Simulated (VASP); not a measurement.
# Sn5S8 in VASP: notebook

Runs on Sn5S8. Level: PBEsol. Tasks: single point.

Program: VASP 6.6.1. These are calculated values, not measurements. Logs are shortened: lines on timing, memory, paths and dates and some standing lists are left out, and cuts for length are marked.

## Step 1: The structure

The cell holds a slab with vacuum, 13 atoms: a = 7.400 Å, b = 7.400 Å, c = 13.900 Å, α = 90.00°, β = 90.00°, γ = 120.00°.

The cell was built by a generator and needn't be a form met in nature.

## Step 2: Single point, PBEsol

File INCAR:

```
SYSTEM = Sn5S8
PREC     = Accurate       ! precision mode
ENCUT    = 520            ! plane-wave cutoff, eV
EDIFF    = 1E-6           ! SCF threshold, eV
ISMEAR   = -1             ! smearing method
SIGMA    = 0.05           ! smearing width, eV
LREAL    = .False.        ! projectors in reciprocal space
LASPH    = .True.         ! aspherical terms in the spheres
NELM     = 100            ! most SCF steps
ALGO     = Fast           ! electronic algorithm
ISIF     = 2              ! what is computed and relaxed
LWAVE    = .False.        ! write WAVECAR
LCHARG   = .True.         ! write CHGCAR
GGA      = PS             ! functional
LELF     = .True.         ! ELF
LVHAR    = .True.       
NBANDS   = 71             ! bands
```

File KPOINTS:

```
Automatic mesh
0
Gamma
  2 2 1
  0 0 0
```

File POSCAR:

```
Sn5S8
1.0
    7.4000000000      0.0000000000      0.0000000000
   -3.7000000000      6.4085880000      0.0000000000
    0.0000000000      0.0000000000     13.9000000000
Sn S
5 8
Direct
    0.0041430923     -0.0360921938      0.1497482014
    0.0207820113      0.4995640225      0.1877841727
    0.5025321970     -0.0099085789      0.1747553957
    0.4773868977      0.4936656874      0.1786043165
    0.0143965137      1.0338470814      0.3997482014
    0.3483026511      0.1647944914      0.2940575540
    0.1740998909      0.3304159980      0.0664100719
    0.3550444543      0.6821159357      0.2934676259
    0.1761569561      0.7740706689      0.0599640288
    0.8406399180      0.1590365928      0.2862014388
    0.6816642691      0.3414636734      0.0835899281
    0.8462725732      0.6791667681      0.2837050360
    0.6627190456      0.7986002533      0.0660287770
```

Potentials or basis: VASP PAW PBE potentials, release 64 (Sn_d, S).

Launch:

```sh
> cat potpaw_PBE.64/Sn_d/POTCAR potpaw_PBE.64/S/POTCAR > POTCAR
> mpirun -np 1 vasp_std > vasp.out
```

OUTCAR:

```text
SYSTEM = Sn5S8
   PREC = Accurate
   ENCUT = 520
   EDIFF = 1E-6
   ISMEAR = -1
   LREAL = .False.
   LASPH = .True.
   NELM = 100
   ISIF = 2
   GGA = PS

 ion  position               nearest neighbor table
   1  0.004  0.964  0.150-  13 2.48  12 2.61   7 2.62   9 2.63  10 2.98   6 2.99   5 3.51   2 3.54
                             3 3.61   4 3.73   4 3.75
   2  0.021  0.500  0.188-   9 2.50  10 2.58   8 2.60  11 2.61  12 2.63   7 2.67   4 3.40   1 3.54
                             3 3.60
   3  0.503  0.990  0.175-   8 2.57  11 2.58   9 2.66  10 2.66   6 2.68  13 2.72   4 3.58   2 3.60
                             1 3.61
   4  0.477  0.494  0.179-   7 2.49  13 2.52   8 2.56  11 2.65   6 2.66  12 2.78   2 3.40   3 3.58
                             1 3.73   1 3.75
   5  0.014  0.034  0.400-  10 2.49   6 2.61  12 2.79   1 3.51
   6  0.348  0.165  0.294-   5 2.61   4 2.66   3 2.68   1 2.99
   7  0.174  0.330  0.066-   4 2.49   1 2.62   2 2.67
   8  0.355  0.682  0.293-   4 2.56   3 2.57   2 2.60
   9  0.176  0.774  0.060-   2 2.50   1 2.63   3 2.66
  10  0.841  0.159  0.286-   5 2.49   2 2.58   3 2.66   1 2.98
  11  0.682  0.341  0.084-   3 2.58   2 2.61   4 2.65
  12  0.846  0.679  0.284-   1 2.61   2 2.63   4 2.78   5 2.79
  13  0.663  0.799  0.066-   1 2.48   4 2.52   3 2.72

  LATTYP: Found a hexagonal cell.
 ALAT       =     7.4000000000
 C/A-ratio  =     1.8783783784

  Lattice vectors:

 A1 = (   7.4000000000,   0.0000000000,   0.0000000000)
 A2 = (  -3.7000000000,   6.4085880000,   0.0000000000)
 A3 = (   0.0000000000,   0.0000000000,  13.9000000000)

Analysis of symmetry for initial positions (statically):
=====================================================================
 Subroutine PRICEL returns:
 Original cell was already a primitive cell.

 Routine SETGRP: Setting up the symmetry group for a
 hexagonal supercell.

 Subroutine GETGRP returns: Found  1 space group operations
 (whereof  1 operations were pure point group operations)
 out of a pool of 24 trial point group operations.

The static configuration has the point symmetry C_1 .

Analysis of symmetry for dynamics (positions and initial velocities):
=====================================================================
 Subroutine PRICEL returns:
 Original cell was already a primitive cell.

 Routine SETGRP: Setting up the symmetry group for a
 hexagonal supercell.
[... 118 lines left out ...]
   NUPDOWN=      -1.0000    fix difference up-down
   EMIN   =  10.00;   EMAX   =-10.00  energy-range for DOS
   EFERMI =   0.00;   METHOD = LEGACY
   ISMEAR =    -1;   SIGMA  =   0.05  broadening in eV -4-tet -1-fermi 0-gaus
   EFERMI_NEDOS =   21; number of points for ismear=-14 and -15
   IALGO  =     68    algorithm
   IMIX   =      4    mixing-type and parameters
     AMIX     =   0.40;   BMIX     =  1.00
     AMIX_MAG =   1.60;   BMIX_MAG =  1.00
  volume/ion in A,a.u.               =      50.71       342.19
  Fermi-wavevector in a.u.,A,eV,Ry     =   0.922641  1.743538 11.582172  0.851266
  Thomas-Fermi vector in A             =   2.048190
   LORBIT       =      0    0 simple, 1 ext, 2 COOP (PROOUT), +10 PAW based schemes
   GGA     = PS    functional components
   LHFCALC =     F    Hartree Fock is set to
   AEXX    =    0.0000 exact exchange contribution
   IVDW    =     0    specifies the selected vdW correction
   LEPSILON=     F    determine dielectric tensor
   LRPA    =     F    only Hartree local field effects (RPA)
 non-spin polarized calculation
 RMM-DIIS sequential band-by-band and
  energy-cutoff  :      520.00
  volume of cell :      659.19
 maximum number of plane-waves:     17774
 NGX is ok and might be reduce to    56
   NGX = 27   NGY = 27   NGZ = 51

 number of electron     118.0000007 magnetization

 Free energy of the ion-electron system (eV)
  ---------------------------------------------------
  ext. energy  EPLUGINS =         0.00000000
  ---------------------------------------------------
  free energy    TOTEN  =       -59.95738561 eV

  energy without entropy =      -59.91026104  energy(sigma->0) =      -59.93382332

 E-fermi :   0.5768     XC(G=0):  -5.2309

 val. band max:        0.5600636721   @ k =   0.5000   0.0000   0.0000
 cond. band min:       0.6278257990   @ k =   0.5000   0.5000   0.0000
 fundamental gap:      0.0677621269
 Fermi energy:         0.5767678557

 k-point     1 :       0.0000    0.0000    0.0000
  band No.  band energies     occupation
      1     -21.7922      2.00000
      2     -21.7796      2.00000
      3     -21.7599      2.00000
      4     -21.7217      2.00000
      5     -21.7098      2.00000
      6     -21.7090      2.00000
[... 285 lines left out ...]
     70       4.4094      0.00000
     71       4.7681      0.00000

------------------------ aborting loop because EDIFF is reached ----------------------------------------

  FORCE on cell =-STRESS in cart. coord.  units (eV):
  Direction    XX          YY          ZZ          XY          YZ          ZX
  --------------------------------------------------------------------------------------
  -------------------------------------------------------------------------------------
  Total        2.2348308      1.1605674     -1.3275346      0.3898066     -3.5144283      2.6329844
  in kB        5.4318323      2.8207986     -3.2266181      0.9474382     -8.5419377      6.3995583
  external PRESSURE =       1.6753376 kB  Pullay stress =       0.0000000 kB

 VOLUME and BASIS-vectors are now :
 -----------------------------------------------------------------------------
  energy-cutoff  :      520.00
  volume of cell :      659.19
      direct lattice vectors                 reciprocal lattice vectors
     7.400000000  0.000000000  0.000000000     0.135135135  0.078020307  0.000000000
    -3.700000000  6.408588000  0.000000000     0.000000000  0.156040613  0.000000000
     0.000000000  0.000000000 13.900000000     0.000000000  0.000000000  0.071942446

 POSITION                                       TOTAL-FORCE (eV/Angst)
 -----------------------------------------------------------------------------------
     -3.53580      6.17729      2.08150         0.255980      0.319079     -0.032971
     -1.69460      3.20150      2.61020        -0.286227     -0.331510     -0.141108
      0.05540      6.34509      2.42910         0.125737     -0.077126     -0.527573
      1.70610      3.16370      2.48260         1.013015     -0.267855      0.277041
     -0.01870      0.21691      5.55650         0.489060     -0.547145     -0.039029
      1.96770      1.05610      4.08740        -0.258665      0.062253     -0.279974
      0.06580      2.11750      0.92310        -0.328526      0.005960      0.250708
      0.10350      4.37140      4.07920        -0.093282     -0.360080     -0.092641
     -1.56050      4.96070      0.83350        -0.150322      0.851921      0.359411
      5.63230      1.01920      3.97820        -0.049561      0.068985     -0.222878
      3.78090      2.18830      1.16190        -0.067821     -0.366509      0.151548
      3.74950      4.35250      3.94350         0.015594      0.211930      0.502265
      1.94930      5.11790      0.91780        -0.664981      0.430095     -0.204798
 -----------------------------------------------------------------------------------
    total drift:                                0.000010      0.000227      0.000495

  FREE ENERGIE OF THE ION-ELECTRON SYSTEM (eV)
  ---------------------------------------------------
  free  energy   TOTEN  =       -59.9573856077 eV

  energy  without entropy=      -59.9102610396  energy(sigma->0) =      -59.93382332
```

OSZICAR:

```text
N       E                     dE             d eps       ncg     rms          rms(c)
DAV:   1     0.117748195419E+04    0.11775E+04   -0.51723E+04   600   0.161E+03
DAV:   2     0.135724320050E+03   -0.10418E+04   -0.10127E+04   632   0.388E+02
DAV:   3    -0.477163412819E+02   -0.18344E+03   -0.18070E+03   636   0.188E+02
[... 14 lines left out ...]
RMM:  18    -0.599573652200E+02   -0.96336E-05   -0.55293E-06   595   0.687E-03    0.257E-03
RMM:  19    -0.599573816640E+02   -0.16444E-04   -0.35357E-06   591   0.622E-03    0.354E-03
RMM:  20    -0.599573836775E+02   -0.20135E-05   -0.13978E-06   467   0.380E-03    0.230E-03
RMM:  21    -0.599573852301E+02   -0.15527E-05   -0.59360E-07   400   0.321E-03    0.738E-04
RMM:  22    -0.599573856077E+02   -0.37759E-06   -0.38641E-07   398   0.276E-03
   1 F= -.59957386E+02 E0= -.59933823E+02  d E =-.471246E-01
```

It took 5.4 min on 1 thread of Intel Xeon 6975P-C (Granite Rapids), shared host; peak memory 0.75 GiB.

Results:

* Free energy: -59.9574 eV
* Largest force: 1.084 eV/Å
* Band gap on the k mesh: none (metal or under the smearing width)

Forces on the atoms (eV/Å):
```
Sn   0.256  0.319 -0.033
Sn  -0.286 -0.332 -0.141
Sn   0.126 -0.077 -0.528
Sn   1.013 -0.268  0.277
Sn   0.489 -0.547 -0.039
S   -0.259  0.062 -0.280
S   -0.329  0.006  0.251
S   -0.093 -0.360 -0.093
S   -0.150  0.852  0.359
S   -0.050  0.069 -0.223
S   -0.068 -0.367  0.152
S    0.016  0.212  0.502
S   -0.665  0.430 -0.205
```

Levels at points of the mesh, in eV from the Fermi level:
| k point | band 56 | band 57 | band 58 | band 59 | band 60 | band 61 |
| --- | --- | --- | --- | --- | --- | --- |
| (0.00, 0.00, 0.00) | -1.97 | -1.89 | -1.84 | -0.89 | -0.80 | -0.51 |
| (0.50, 0.00, 0.00) | -2.03 | -2.00 | -1.88 | -0.02 | 0.12 | 0.29 |
| (0.00, 0.50, 0.00) | -2.11 | -2.02 | -1.88 | 0.18 | 0.33 | 0.51 |
| (0.50, 0.50, 0.00) | -2.10 | -2.06 | -1.90 | 0.05 | 0.21 | 0.30 |

Caveat: the k mesh is coarse (spacing up to 0.49 Å⁻¹), so the values aren't converged; the PAW data sets were made with another functional, which shifts forces and pressure a little.

## Step 3: Single point, PBEsol

File INCAR:

```
PREC = Accurate
ENCUT = 520
EDIFF = 1E-6
ISMEAR = -1
SIGMA = 0.05
LREAL = False
LASPH = True
NELM = 100
ALGO = Fast
ISIF = 2
LWAVE = False
LCHARG = True
GGA = PS
LELF = True
LVHAR = True
NBANDS = 71
```

File KPOINTS:

```
regular mesh
0
Gamma
  2 2 1
```

File POSCAR:

```
Sn5S8
1.0
    7.4000000000      0.0000000000      0.0000000000
   -3.7000000000      6.4085880000      0.0000000000
    0.0000000000      0.0000000000     13.9000000000
Sn S
5 8
Direct
    0.0059193608     -0.0053324584      0.1552923659
    0.0171270859      0.5004395507      0.1785554189
    0.5001246091     -0.0165391848      0.1785836666
    0.5000551538      0.5005609028      0.1777588776
    0.0061794683      0.9943512693      0.4026979266
    0.3247420817      0.1543988366      0.2852410142
    0.1790102405      0.3419109938      0.0657163862
    0.3396795435      0.6610138924      0.2904766466
    0.1795519104      0.8210948883      0.0659587671
    0.8468169253      0.1538904788      0.2853654779
    0.6724966849      0.3279841354      0.0813883867
    0.8462691231      0.6758535798      0.2852262364
    0.6586574128      0.8216218153      0.0657241294
```

Potentials or basis: VASP PAW PBE potentials, release 64 (Sn_d, S).

Launch:

```sh
> cat potpaw_PBE.64/Sn_d/POTCAR potpaw_PBE.64/S/POTCAR > POTCAR
> mpirun -np 1 vasp_std > vasp.out
```

Run time: 5.9 min. Hardware: 1 thread of Intel Xeon 6975P-C (Granite Rapids), shared host; peak memory 0.75 GiB.

It converged, with:

| Quantity | Value |
| --- | --- |
| Free energy | -60.4517 eV |
| Largest force | 0.054 eV/Å |
| Band gap on the k mesh | none (metal or under the smearing width) |

Forces on the atoms (eV/Å):
```
Sn  -0.006  0.004 -0.033
Sn   0.022  0.010 -0.028
Sn   0.003 -0.022 -0.027
Sn  -0.014  0.008 -0.014
Sn   0.001  0.000 -0.048
S   -0.017 -0.010  0.050
S    0.002  0.021  0.009
S   -0.009  0.004 -0.007
S    0.022 -0.014  0.007
S    0.011 -0.009  0.051
S    0.003  0.000 -0.019
S   -0.002  0.020  0.050
S   -0.016 -0.012  0.010
```

Levels at points of the mesh, in eV from the Fermi level:
```csv
k point,band 56,band 57,band 58,band 59,band 60,band 61
"(0.00, 0.00, 0.00)",-2.28,-2.09,-2.09,-0.85,-0.84,-0.81
"(0.50, 0.00, 0.00)",-2.30,-2.22,-2.04,0.04,0.18,0.37
"(0.00, 0.50, 0.00)",-2.30,-2.22,-2.04,0.04,0.18,0.37
"(0.50, 0.50, 0.00)",-2.30,-2.22,-2.04,0.05,0.19,0.37
```

Caveat: the k mesh is coarse (spacing up to 0.49 Å⁻¹), so the values aren't converged; the PAW data sets were made with another functional, which shifts forces and pressure a little.

[end of part 1 of 2]
